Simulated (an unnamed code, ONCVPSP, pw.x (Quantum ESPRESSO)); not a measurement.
## pw.x on bcc Ta: one setting changed

Potential: optimised norm-conserving Vanderbilt (ONCV), ONCVPSP 4.0.1.1 (patched build), PBE; core [Kr] 4d10 4f14, reference 5s2 5p6 5d3 6s1.75 6p0.25; waves: 5s+6s: rc 1.75 bohr, ncon 4, nbas 7, qcut 5.5 1/bohr, 2 projectors; 5p+6p: rc 1.90 bohr, ncon 4, nbas 7, qcut 8.8 1/bohr, 2 projectors; 5d: rc 1.85 bohr, ncon 4, nbas 8, qcut 5.7 1/bohr, 2 projectors, debl 0.6 Ha; local part: polynomial inside 1.20 bohr (lpopt 5, dvloc0 6 Ha); core correction: Teter function fitted to the true core (icmod 2), fcfact 1.22.

The reference run (k-mesh 14³, cutoffs 80/320 Ry, Fermi–Dirac 0.01 Ry, mixing_beta 0.4, conv_thr 1e-9, no spin) gives -0.65 GPa at 18.192 Å³/atom, where all-electron LAPW gives 1.22 GPa. This run, with its own iteration cap, changes input_dft to sla+noc, a wrong or extreme entry chosen on purpose.

```
&control
  calculation='scf', prefix='x', pseudo_dir='./', outdir='./tmp', tstress=.true., disk_io='none'
/
&system
  ibrav=0, nat=1, ntyp=1, ecutwfc=80, ecutrho=320, nbnd=14,
  occupations='smearing', smearing='fd', degauss=0.01, input_dft='sla+noc'
/
&electrons
  conv_thr=1e-09, mixing_beta=0.4, electron_maxstep=70
/
ATOMIC_SPECIES
Ta 1.0 Ta.UPF
CELL_PARAMETERS angstrom
  -1.65681297 1.65681297 1.65681297
  1.65681297 -1.65681297 1.65681297
  1.65681297 1.65681297 -1.65681297
ATOMIC_POSITIONS crystal
Ta 0.0000 0.0000 0.0000
K_POINTS automatic
14 14 14 0 0 0
```

```bash
pw.x < Ta.scf.in > Ta.scf.out
```

Question: How does the run end?

Answer: It converges in 7 iterations; the free energy moves by +63.79 eV/atom and the pressure by -0.33 GPa. The functional is no longer that of the file, so the result is not meaningful.

```
Exchange-correlation= SLA+NOC
     Message from routine setup:
     using ibrav=0 with symmetry is DISCOURAGED, use correct ibrav instead
     lattice parameter (alat)  =       5.4229  a.u.
     unit-cell volume          =     122.7657 (a.u.)^3
     number of electrons       =        13.00
     number of Kohn-Sham states=           14
     kinetic-energy cutoff     =      80.0000  Ry
     charge density cutoff     =     320.0000  Ry
     scf convergence threshold =      1.0E-09
     Exchange-correlation= SLA+NOC
     number of k points=   104  Fermi-Dirac smearing, width (Ry)=  0.0100
     iteration #  1     ecut=    80.00 Ry     beta= 0.40
     total energy              =    -152.59831989 Ry
     estimated scf accuracy    <       0.04376223 Ry
     iteration #  2     ecut=    80.00 Ry     beta= 0.40
     total energy              =    -152.59871709 Ry
     estimated scf accuracy    <       0.00553765 Ry
     iteration #  3     ecut=    80.00 Ry     beta= 0.40
     total energy              =    -152.59973348 Ry
     estimated scf accuracy    <       0.00016398 Ry
     iteration #  4     ecut=    80.00 Ry     beta= 0.40
     total energy              =    -152.59974020 Ry
     estimated scf accuracy    <       0.00000695 Ry
     iteration #  5     ecut=    80.00 Ry     beta= 0.40
     total energy              =    -152.59974148 Ry
     estimated scf accuracy    <       0.00000013 Ry
     iteration #  6     ecut=    80.00 Ry     beta= 0.40
     total energy              =    -152.59974151 Ry
     estimated scf accuracy    <          3.2E-09 Ry
     iteration #  7     ecut=    80.00 Ry     beta= 0.40
     the Fermi energy is    19.4855 ev
!    total energy              =    -152.59974151 Ry
     estimated scf accuracy    <          3.9E-10 Ry
     smearing contrib. (-TS)   =      -0.00562609 Ry
     The total energy is F=E-TS. E is the sum of the following terms:
     one-electron contribution =     -16.55647002 Ry
     hartree contribution      =      14.82948049 Ry
     xc contribution           =     -52.64840549 Ry
     ewald contribution        =     -98.21872040 Ry
     convergence has been achieved in   7 iterations
          total   stress  (Ry/bohr**3)                   (kbar)     P=       -9.81
     Message from routine punch:
     Nothing written, as per user request (disk_io='none')
```

The run took about 11 s on one core of a shared host (Intel(R) Xeon(R) 6975P-C, 192 threads, 1512 GiB, load 82).

Quantum ESPRESSO was version 7.5.
